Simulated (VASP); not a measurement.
# Settings for Al₂Pt: equation of state

Al₂Pt, Fm-3m (no. 225), 3 atoms in the cell. PBE; PAW potentials Pt, Al (PBE set). VASP 6.6.1.

Wanted: equilibrium volume within 2.5 %; bulk modulus within 12.5 %.

What the run is for: choice of potentials; Volumes (times the given one): 0.91, 0.94, 0.97, 1, 1.03, 1.06, 1.09.

## Potentials and cutoff

| Potentials and cutoff | Equilibrium volume (Å³/atom) | Bulk modulus (GPa) | Time (s) |
|---|---|---|---|
| Pt_sv_GW Al_GW, ENCUT 520 | 17.5 | 129.4 | 327 |
| Pt_pv Al, ENCUT 470 | 17.52 | 129.3 | 261 |
| Pt Al, ENCUT 450 | 17.51 | 129.8 | 210 |
| Pt_GW Al_GW, ENCUT 450 | 17.49 | 129.9 | 234 |

Chosen: Pt Al, ENCUT 450, the fastest of those that stay within the tolerance.

## All choices together

| Input | Equilibrium volume (Å³/atom) | Bulk modulus (GPa) | Time (s) |
|---|---|---|---|
| chosen settings | 17.51 | 129.8 | 210 |
| reference settings throughout | 17.5 | 129.4 | 327 |

The tolerance is met.

## The input

INCAR:
```
ALGO = Normal
EDIFF = 1E-7
ENCUT = 450
GGA = PE
GGA_COMPAT = F
ISIF = 2
ISMEAR = 1
LASPH = T
LCHARG = F
LREAL = F
LWAVE = F
NELM = 120
NSW = 0
PREC = Accurate
SIGMA = 0.1
```

KPOINTS:
```
k-points
0
Gamma
  10 10 10
```

POSCAR.step1:
```
Al2Pt
1.0
    0.0000000000      2.8635489802      2.8635489802
    2.8635489802      0.0000000000      2.8635489802
    2.8635489802      2.8635489802      0.0000000000
Pt Al
1 2
Direct
    0.0000000000      0.0000000000      0.0000000000
    0.7500000000      0.7500000000      0.7500000000
    0.2500000000      0.2500000000      0.2500000000
```

POSCAR.step2:
```
Al2Pt
1.0
    0.0000000000      2.8946769513      2.8946769513
    2.8946769513      0.0000000000      2.8946769513
    2.8946769513      2.8946769513      0.0000000000
Pt Al
1 2
Direct
    0.0000000000      0.0000000000      0.0000000000
    0.7500000000      0.7500000000      0.7500000000
    0.2500000000      0.2500000000      0.2500000000
```

POSCAR.step3:
```
Al2Pt
1.0
    0.0000000000      2.9251494743      2.9251494743
    2.9251494743      0.0000000000      2.9251494743
    2.9251494743      2.9251494743      0.0000000000
Pt Al
1 2
Direct
    0.0000000000      0.0000000000      0.0000000000
    0.7500000000      0.7500000000      0.7500000000
    0.2500000000      0.2500000000      0.2500000000
```

POSCAR.step4:
```
Al2Pt
1.0
    0.0000000000      2.9550000000      2.9550000000
    2.9550000000      0.0000000000      2.9550000000
    2.9550000000      2.9550000000      0.0000000000
Pt Al
1 2
Direct
    0.0000000000      0.0000000000      0.0000000000
    0.7500000000      0.7500000000      0.7500000000
    0.2500000000      0.2500000000      0.2500000000
```

POSCAR.step5:
```
Al2Pt
1.0
    0.0000000000      2.9842593286      2.9842593286
    2.9842593286      0.0000000000      2.9842593286
    2.9842593286      2.9842593286      0.0000000000
Pt Al
1 2
Direct
    0.0000000000      0.0000000000      0.0000000000
    0.7500000000      0.7500000000      0.7500000000
    0.2500000000      0.2500000000      0.2500000000
```

POSCAR.step6:
```
Al2Pt
1.0
    0.0000000000      3.0129558903      3.0129558903
    3.0129558903      0.0000000000      3.0129558903
    3.0129558903      3.0129558903      0.0000000000
Pt Al
1 2
Direct
    0.0000000000      0.0000000000      0.0000000000
    0.7500000000      0.7500000000      0.7500000000
    0.2500000000      0.2500000000      0.2500000000
```

POSCAR.step7:
```
Al2Pt
1.0
    0.0000000000      3.0411159887      3.0411159887
    3.0411159887      0.0000000000      3.0411159887
    3.0411159887      3.0411159887      0.0000000000
Pt Al
1 2
Direct
    0.0000000000      0.0000000000      0.0000000000
    0.7500000000      0.7500000000      0.7500000000
    0.2500000000      0.2500000000      0.2500000000
```

Commands (each step's output is kept before the next begins):
```
cat potpaw_PBE.64/Pt/POTCAR potpaw_PBE.64/Al/POTCAR > POTCAR
cp POSCAR.step1 POSCAR
mpirun -np 1 vasp_std > vasp.out
cp POSCAR.step2 POSCAR
mpirun -np 1 vasp_std > vasp.out
cp POSCAR.step3 POSCAR
mpirun -np 1 vasp_std > vasp.out
cp POSCAR.step4 POSCAR
mpirun -np 1 vasp_std > vasp.out
cp POSCAR.step5 POSCAR
mpirun -np 1 vasp_std > vasp.out
cp POSCAR.step6 POSCAR
mpirun -np 1 vasp_std > vasp.out
cp POSCAR.step7 POSCAR
mpirun -np 1 vasp_std > vasp.out
```

Limits: Total energies under different potentials can't be compared; the cell and the gap can.

The chosen input took VASP 6.6.1 210 s on 1 core (Intel Xeon Platinum 8375C @ 2.90GHz (Ice Lake)), a shared host.
